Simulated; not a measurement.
input.yaml

```yaml
crystal:
  lattice:
    - [-1.6778374687, 1.6778374687, 1.6778374687]
    - [1.6778374687, -1.6778374687, 1.6778374687]
    - [1.6778374687, 1.6778374687, -1.6778374687]
  atoms:
    - { symbol: Ta, position: [0.0, 0.0, 0.0] }
hamiltonian:
  xc: b3lyp
  pseudopotentials:
    kind: paw
    paw:
      Ta: "pseudopotentials/Ta.paw"
basis:
  ecutwfc: 420
  fft_grid_basis: typed
kpoints:
  mp_grid: { grid: [7, 7, 7], shift: [0, 0, 0] }
magnetization:
  spin_polarized: false
scf:
  occupations: { method: fermi_dirac, width: 0.1 }
```

and its output:

```
Engine: dft, x86_64-unknown-linux-gnu
Pseudopotentials: kind: paw
Pseudopotential: Ta, paw, valence charge 13, recommended cutoff 420 eV (normal) 
Functional definition: B3LYP
  parameter a0 = 0.2
  parameter ax = 0.72
  parameter ac = 0.81
  exchange = (1 - a0 - ax)*slater_x + ax*b88_x + a0*exact_x
  correlation = (1 - ac)*vwn_rpa_c + ac*lyp_c
Crystal: 1 atoms, lattice volume = 18.893 Å³
Basis set: ecut = 420 eV, 369 PW (Γ), exchange–correlation on 40×40×40 points (8 copies of the dense FFT grid, shifted against one another)
Bands: 11, of which v1, the nominal top of the filled ones, is band 7 counted from 1 (6 counted from 0)
Symmetry: 48 space group operations
Space group: Im-3m (ITA 229), of the structure as read, at distance tolerance 2.7e-5 Å
k-points: 20 of 343
Non-local potential: Ta, projectors of the file, l = 0: 3, l = 1: 2, l = 2: 2, l = 3: 1
PAW form: soft (Blöchl's): semilocal exchange-correlation on the pseudo side does not see the compensation charge
PAW frozen core: Ta, regenerated for the run's functional, and the local potential with it (the file was generated under x = pbe(κ = 0.804, μ = 0.2195149727645171), c = pbe(β = 0.06672455060314922))
PAW one-centre angular grid: Ta, 590 points (default); XC on 64 Gauss nodes
Initial density: superposition of atomic densities (neutral atoms: chi_scale 0, normalization atom), corrected by the library's trained network
Initial wavefunctions: pseudopotential atomic-orbital guess
Functional: x = 0.1 slater + 0.9 b88, c = 0.19 vwn_rpa + 0.81 lyp, warm-up for x = 0.08 slater + 0.72 b88 + 0.2 exact, c = 0.19 vwn_rpa + 0.81 lyp
SCF iter   1: F=—  HF=-9945.845645 eV  |F-HF|=—  |Δ(HF+E_count)|=         —  Δρ=5.65e-3  dr2=3.60e-3  ethr=1.77e-3  ⟨swp⟩=6.2  Hψ=870  notcnv=0
SCF iter   2: F=—  HF=-9945.845806 eV  |F-HF|=—  |Δ(HF+E_count)|=   1.61e-4  Δρ=2.70e-3  dr2=6.83e-4  ethr=2.77e-5  ⟨swp⟩=2.3  Hψ=365  notcnv=0
iter 3 solved again at ethr=3.48e-8 eV; its pass at ethr=5.26e-6 eV (dr2=4.53e-6 eV) is discarded
SCF iter   3: F=—  HF=-9945.846019 eV  |F-HF|=—  |Δ(HF+E_count)|=   2.13e-4  Δρ=2.48e-4  dr2=4.14e-6  ethr=3.48e-8  ⟨swp⟩=3.5  Hψ=828  notcnv=0
SCF iter   4: F=—  HF=-9945.846026 eV  |F-HF|=—  |Δ(HF+E_count)|=   6.61e-6  Δρ=5.18e-5  dr2=1.66e-7  ethr=3.18e-8  ⟨swp⟩=3.0  Hψ=406  notcnv=0
SCF iter   5: F=—  HF=-9945.846026 eV  |F-HF|=—  |Δ(HF+E_count)|=   3.06e-7  Δρ=2.98e-6  dr2=1.59e-9  ethr=1.28e-9  ⟨swp⟩=3.0  Hψ=412  notcnv=0
SCF iter   6: F=-9945.846026 eV  HF=-9945.846026 eV  |F-HF|=2.18e-11  |Δ(HF+E_count)|=  4.04e-10  Δρ=4.27e-7  dr2=1.01e-11  ethr=1.22e-11  ⟨swp⟩=3.0  Hψ=455  notcnv=0
SCF 1 converged in 6 iterations: F = -9945.846026 eV  dr2 = 1.01e-11
Initial density: handed on by an earlier stage of this run
Initial wavefunctions: those handed on with the density
Functional: x = 0.08 slater + 0.72 b88 + 0.2 exact, c = 0.19 vwn_rpa + 0.81 lyp
Frozen-core exchange: fock
iter 1 solved again at ethr=6.87e-5 eV; its pass at ethr=1.00e-1 eV (dr2=8.93e-3 eV) is discarded
SCF iter   1: F=—  HF=-9944.396541 eV  |F-HF|=—  |Δ(HF+E_count)|=         —  Δρ=6.57e-3  dr2=1.08e-2  ethr=6.87e-5  ⟨swp⟩=3.5  Hψ=996  notcnv=0
SCF iter   2: F=—  HF=-9944.397441 eV  |F-HF|=—  |Δ(HF+E_count)|=   9.00e-4  Δρ=2.74e-3  dr2=1.52e-3  ethr=6.87e-5  ⟨swp⟩=2.7  Hψ=369  notcnv=0
SCF iter   3: F=—  HF=-9944.397206 eV  |F-HF|=—  |Δ(HF+E_count)|=   2.35e-4  Δρ=8.34e-4  dr2=8.71e-5  ethr=1.14e-5  ⟨swp⟩=3.0  Hψ=474  notcnv=0
SCF iter   4: F=-9944.397160 eV  HF=-9944.397161 eV  |F-HF|=4.87e-7  |Δ(HF+E_count)|=   4.54e-5  Δρ=1.70e-4  dr2=3.23e-6  ethr=6.46e-7  ⟨swp⟩=3.0  Hψ=479  notcnv=0
SCF 2 stopped early in 4 iterations: F = -9944.397160 eV  dr2 = 3.23e-6
hybrid outer 1: dexx = +6.443e-3 eV, tail = 1.00e-5 eV
Frozen-core exchange: fock
SCF iter   1: F=—  HF=-9944.397174 eV  |F-HF|=—  |Δ(HF+E_count)|=         —  Δρ=9.39e-5  dr2=8.49e-7  ethr=3.85e-7  ⟨swp⟩=4.8  Hψ=635  notcnv=0
SCF iter   2: F=—  HF=-9944.397173 eV  |F-HF|=—  |Δ(HF+E_count)|=   1.46e-7  Δρ=4.16e-5  dr2=1.01e-7  ethr=6.22e-9  ⟨swp⟩=3.0  Hψ=389  notcnv=0
iter 3 solved again at ethr=2.83e-11 eV; its pass at ethr=7.27e-10 eV (dr2=3.68e-9 eV) is discarded
SCF iter   3: F=-9944.397173 eV  HF=-9944.397173 eV  |F-HF|=2.08e-9  |Δ(HF+E_count)|=  8.55e-11  Δρ=7.02e-6  dr2=3.95e-9  ethr=2.83e-11  ⟨swp⟩=2.6  Hψ=948  notcnv=0  defer=4
SCF 3 converged in 3 iterations: F = -9944.397173 eV  dr2 = 3.95e-9
hybrid outer 2: dexx = +3.947e-7 eV, tail = 1.09e-8 eV, Δε = 4.70e-3 eV (about 2.05e-4 eV left of the loop's levels)
hybrid SCF converged: 2 outer / 7 inner (+6 warm-up), last move |dexx| = 3.95e-7 eV, tail = 1.09e-8 eV
Stability not checked: this state was not tested for a lower state beside it, because the functional holds exact exchange (a hybrid, or Hartree-Fock), whose exchange loop this test does not read (fock_operator; see scf.lower_state_search)
Free energy (F): -9944.397173 eV
Frozen-core exchange: fock
Harris-Foulkes:  -9944.397173 eV  (|F-HF|=2.08e-9)
Internal energy: -9944.383930 eV  (E = F + TS)
E sigma→0 (E₀):  -9944.390552 eV
Entropy (-TS):   -0.013243 eV (-13.243 meV/atom)
Fermi energy:    17.643731 eV
--- Per-component energies (eV) ---
  E_band       = -137.192757
  E_kinetic    = 363.264182
  E_local      = -572.553957  (includes V_loc(G=0)·N_el)
  E_nonlocal   = 16.440593
  E_hartree    = 196.354032
  E_xc         = -176.779199
  E_vxc        = -163.925478  (∫ρ·V_xc dr)
  E_exx        = -32.695699  (= α·E_x^exact, valence–valence)
  E_paw        = -8416.309936  (= ΣΔE_a)
  E_vpaw       = -107.733677  (= ΣTr[D̂ρ^β])
  E_aug_tail   = 0.000185  (compensation charges beyond the density's cutoff)
  E_ewald      = -1319.588555
  E_core_change = -2.515576  (= ΣΔE_core)
  E_smearing   = -0.013243  (= −TS)
  E_closure    = -0.000000  (closes the sum)
  Σ components = -9944.397173   (vs F -9944.397173, Δ=1.82e-12)
--- Band table (eV; the first three rows and the last of 20) ---
  k-point 0: bands = ["-52.7463", "-17.5830", "-17.5830", "-17.5830", "9.0364", "19.1408", "19.1408", "19.1408", "22.5638"]
  k-point 1: bands = ["-52.7259", "-17.8112", "-17.6524", "-17.5844", "9.9414", "18.4201", "18.7183", "19.9926", "21.9192"]
  k-point 2: bands = ["-52.6796", "-18.2993", "-17.8031", "-17.5850", "11.9486", "16.8443", "17.5108", "22.0590", "22.4129"]
  k-point 19: bands = ["-52.5647", "-18.3585", "-18.3158", "-18.3158", "13.8492", "13.9145", "23.3893", "23.3893", "24.7263"]
  guard bands above this table: 2 of the run's 11 bands. The solve was not asked for them (output.publish_guard_bands: true or output.eigenvalues: true publishes all)
```

Run time: the run behind this took 4.2 s on 4 threads (processor not recorded). The program was a development build.
